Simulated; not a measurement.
Theory: DFT PBE, scalar-relativistic, plane waves, PAW. All cells share a 420 eV cutoff and Γ-centred k meshes spaced at most about 0.3 Å⁻¹ (about 0.25 or finer for metals, 2π included). No spin polarisation in the final relaxations.

All energies are static (0 K, no zero-point motion).

Compare these two cells of GaTe2O, each relaxed at this level.

A.

```
Ga Te O
1.0
     3.26600    0.00000    0.00000
    -1.63300    2.82844    0.00000
     0.00000    0.00000    9.92619
Ga Te O
1 2 1
Direct
  0.00000 0.00000 0.00000
  0.00000 0.00000 0.70554
  0.00000 0.00000 0.29446
  0.00000 0.00000 0.50000
```

B.

```
Ga Te O
1.0
     4.08016    0.00000    0.00000
    -2.04008    3.53352    0.00000
     0.00000    0.00000    7.51571
Ga Te O
1 2 1
Direct
  0.00000 0.00000 0.50000
  0.66667 0.33333 0.72888
  0.66667 0.33333 0.27112
  0.66667 0.33333 0.00000
```

**Question.** Which is lower in energy, and by how much?

**Answer.** B is lower, by 194 meV/atom. A has space group P6/mmm (No. 191), 22.9 Å³/atom and no gap on its mesh; B has space group P-6m2 (No. 187), 27.1 Å³/atom and no gap. Counting O or Te atoms around Ga (for each partner element, those within 1.25 times its shortest distance or 1.15 times the sum of covalent radii, where it is the nearest in units of that sum or under 1.3), A has Ga 2 and B has Ga 6. The lower one is the more open, so pressure narrows the difference. Both come from invented guesses. A third cell relaxed alike, in P4mm, lies 0.39 eV/atom below the lower of the two.

These runs have no spin–orbit coupling, which can matter for Te. In P6/mmm, P-6m2 an odd number of electrons in the primitive cell allows no gap without spin; a larger cell or a magnetic state could open one. A magnetic state wasn't ruled out in cells without spin, among them P6/mmm, P-6m2. Cells relaxed within their symmetry can be saddle points.

Timing: 3 of the runs behind this (PBE cell relaxation; inputs of 4 atoms) took 91 s to 5.7 min of wall time each, on one thread of Arm Neoverse V2. Launch command: `dft run input.yaml --threads 1 --pin off --max-ram 2560MiB --backend cpu --events-out ev --progress --plain --runs-dir out`. The hosts were shared, so the times are rough. The program was a development build.
